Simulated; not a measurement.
# LuPt3 (AuCu3 type): zero-pressure volume and bulk modulus with r²SCAN + D3(BJ)-ATM

One table from this session's results is given with a row withheld; the runs are named, their logs left out.

Method: DFT r²SCAN + D3(BJ)-ATM, scalar-relativistic, plane waves, PAW.

### Starting point

It takes space group Pm-3m (No. 221, cubic). The conventional cell has a = 4.027 Å, b = 4.027 Å, c = 4.027 Å, α = 90.00°, β = 90.00°, γ = 90.00°. Lu (site symmetry m-3m) is surrounded by 12 Pt at 2.85 Å. Around Pt (site symmetry 4/mmm) lie 4 Lu at 2.85 Å and 8 Pt at 2.85 Å.

Structure file:

```
CELL_PARAMETERS angstrom
4.02700 0.00000 0.00000
0.00000 4.02700 0.00000
0.00000 0.00000 4.02700
ATOMIC_POSITIONS crystal
Lu 0.00000 0.00000 0.00000
Pt 0.00000 0.50000 0.50000
Pt 0.50000 0.50000 0.00000
Pt 0.50000 0.00000 0.50000
```

An earlier run on this cell at PBE gave 8.78 GPa at 16.326 Å³/atom (8×8×8 mesh), metallic. The cell is compressed at this level.

Set-up of the first run:

Input file input.yaml:

```yaml
crystal:
  lattice:
    - [4.0270006643, 0.0, 0.0]
    - [0.0, 4.0270006643, 0.0]
    - [0.0, 0.0, 4.0270006643]
  atoms:
    - { symbol: Lu, position: [0.0, 0.0, 0.0] }
    - { symbol: Pt, position: [0.0, 0.5, 0.5] }
    - { symbol: Pt, position: [0.5, 0.5, 0.0] }
    - { symbol: Pt, position: [0.5, 0.0, 0.5] }
basis:
  ecutwfc: 500
  ecutrho_ratio: 4
kpoints:
  mp_grid: { grid: [8, 8, 8] }
hamiltonian:
  xc: r2scan
  dispersion: d3bjatm
scf:
  occupations: { method: gaussian, width: 0.05 }
output:
  forces: true
  stress: true
  eigenvalues: true
```

The run is started by

```bash
> dft run input.yaml --threads 4 --pin off --max-ram 6144MiB --backend cpu --events-out ev --progress --plain --runs-dir out
```

Steps of the session up to this table: At the given cell; Stepping to 16.626 Å³/atom; Stepping to 16.538 Å³/atom; Volume × 0.98 of the new zero; Volume × 1.02 of the new zero; Volume × 0.96 of the new zero; Volume × 1.04 of the new zero.

One table of the session follows, with a row left open; its other results are not shown here.

It belongs to the step «Energy and pressure against volume». 

```
volume (Å³/atom)  energy (meV/atom)  pressure (GPa)
          15.876              18.61            9.33
          16.207                  ?               ?
          16.538               0.00            0.00
          16.869               4.09           -3.90
          17.199              15.77           -7.36
```

**Question.** Estimate the row for volume (Å³/atom) = 16.207.

Worked estimate for «energy (meV/atom)». A straight line through the neighbours (15.876, 18.61) and (16.538, 0.00) gives 18.61 + (0.00 − 18.61) × (16.207 − 15.876) / (16.538 − 15.876) = 9.30; a parabola fitted to 3 rows on both sides gives 4.84.

**Answer.** energy (meV/atom): 4.49; pressure (GPa): 4.39. In «energy (meV/atom)» the line misses by +4.81 and the parabola by +0.35.

Cost: 8 of the runs behind this (inputs of 4 atoms) needed 2 to 2.1 s of wall time each (median 2 s), on 4 threads of Intel Xeon 6975P-C (Granite Rapids). Among them: PBE single point, 2 s. The hosts were shared, and the program was a development build.
